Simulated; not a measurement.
The calculation used DFT PBE, scalar-relativistic, plane waves, PAW. Several structures of Ru₂F were relaxed, and the powder pattern of one of them was computed from 10° to 70° in 2θ (λ = 1.5406 Å; lines under 1 % are left out).

Cu Kα1 powder pattern (kinematic, no thermal factors).
2θ (°) (relative intensity): 26.21 (39), 31.75 (4), 41.63 (100), 46.25 (60), 53.94 (5), 57.19 (4), 63.96 (26), 66.34 (2)

**Question.** Which structure gives it?
1.

```cif
data_structure
_symmetry_space_group_name_H-M 'P6/mmm'
_symmetry_Int_Tables_number 191
_cell_length_a 4.2290
_cell_length_b 4.2290
_cell_length_c 2.5776
_cell_angle_alpha 90.000
_cell_angle_beta 90.000
_cell_angle_gamma 120.000
_cell_volume 39.92
loop_
_atom_site_label
_atom_site_type_symbol
_atom_site_symmetry_multiplicity
_atom_site_Wyckoff_symbol
_atom_site_fract_x
_atom_site_fract_y
_atom_site_fract_z
_atom_site_occupancy
Ru1 Ru 2 d 0.33333 0.66667 0.50000 1
F1 F 1 a 0.00000 0.00000 0.00000 1
```

2.

```cif
data_structure
_symmetry_space_group_name_H-M 'C2/m'
_symmetry_Int_Tables_number 12
_cell_length_a 6.7962
_cell_length_b 2.6675
_cell_length_c 4.4636
_cell_angle_alpha 90.000
_cell_angle_beta 103.002
_cell_angle_gamma 90.000
_cell_volume 78.85
loop_
_atom_site_label
_atom_site_type_symbol
_atom_site_symmetry_multiplicity
_atom_site_Wyckoff_symbol
_atom_site_fract_x
_atom_site_fract_y
_atom_site_fract_z
_atom_site_occupancy
Ru1 Ru 4 i 0.83973 0.50000 0.33786 1
F1 F 2 a 0.00000 0.00000 0.00000 1
```

3.

```cif
data_structure
_symmetry_space_group_name_H-M 'P2_1/m'
_symmetry_Int_Tables_number 11
_cell_length_a 4.9107
_cell_length_b 2.6787
_cell_length_c 6.3870
_cell_angle_alpha 90.000
_cell_angle_beta 104.948
_cell_angle_gamma 90.000
_cell_volume 81.17
loop_
_atom_site_label
_atom_site_type_symbol
_atom_site_symmetry_multiplicity
_atom_site_Wyckoff_symbol
_atom_site_fract_x
_atom_site_fract_y
_atom_site_fract_z
_atom_site_occupancy
Ru1 Ru 2 e 0.79975 0.75000 0.90160 1
Ru2 Ru 2 e 0.21916 0.25000 0.45877 1
F1 F 2 e 0.39697 0.25000 0.82388 1
```

4.

```cif
data_structure
_symmetry_space_group_name_H-M 'P-3m1'
_symmetry_Int_Tables_number 164
_cell_length_a 3.9225
_cell_length_b 3.9225
_cell_length_c 2.8159
_cell_angle_alpha 90.000
_cell_angle_beta 90.000
_cell_angle_gamma 120.000
_cell_volume 37.52
loop_
_atom_site_label
_atom_site_type_symbol
_atom_site_symmetry_multiplicity
_atom_site_Wyckoff_symbol
_atom_site_fract_x
_atom_site_fract_y
_atom_site_fract_z
_atom_site_occupancy
Ru1 Ru 2 d 0.33333 0.66667 0.18976 1
F1 F 1 b 0.00000 0.00000 0.50000 1
```

**Answer.** 4. Its strongest line, at 2θ = 41.63°, has d = λ/(2 sin θ) = 2.168 Å and is the (1 0 1) reflection of the conventional P-3m1 cell with a = 3.922 Å, c = 2.816 Å. The others have their strongest lines at 42.7° (1); 40.4° (2); 38.6° (3).

The cells needn't be stable.
